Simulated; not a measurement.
# Two states of MnNiS$_{2}$

```xyz
8
Lattice="3.7430 3.7351 0.0000 3.7430 -3.7351 0.0000 3.6035 0.0000 -4.5432" Properties=species:S:1:pos:R:3 pbc="T T T"
S     9.0662    1.1878   -3.5119
S     7.2645   -1.1878   -1.2403
Mn    7.2769    0.9061   -4.4933
Mn    5.4752   -0.9061   -2.2216
S     5.5113    0.8815   -3.2393
S     3.7095   -0.8815   -0.9677
Ni    3.7430   -3.0276    0.0000
Ni    5.5447    3.0276   -2.2716
```

Method: r2SCAN; PAW, plane waves to 500 eV, 4×4×4 Γ-centred mesh, gaussian occupations (width 0.1022 eV), atoms fixed.

State A: Mn3 up, Mn4 up, Ni7 down, Ni8 down (collinear spin). State B: Mn3 down, Mn4 up, Ni7 down, Ni8 down (collinear spin).

Question: Which state is lower, and how do they differ?

Answer: State B is lower by 1.5 meV an atom at zero smearing. So small a gap isn't resolved on this mesh where a state is a metal.

```csv
state,free energy (meV/atom),largest moment in a small sphere (μB),net moment (μB/cell),gap on mesh (eV),pressure (GPa),largest force (eV/Å)
A,1.7,2.99,5.77,metal,14.9,4.04
B,0.0,2.78,2.73,metal,12.1,3.41
```

Origin: a known structure type with other elements, at an estimated volume, so it need not be a known compound. Caveats: semilocal functionals often miss the gap of such magnets; the k mesh is coarse if the cell is a metal; atoms or cell far from equilibrium.

Timing: of two timed runs behind this (inputs of 8 atoms), the shorter took 5.4 min of wall time and the longer 7.9 min, on one thread (processor not recorded). The program was a development build.
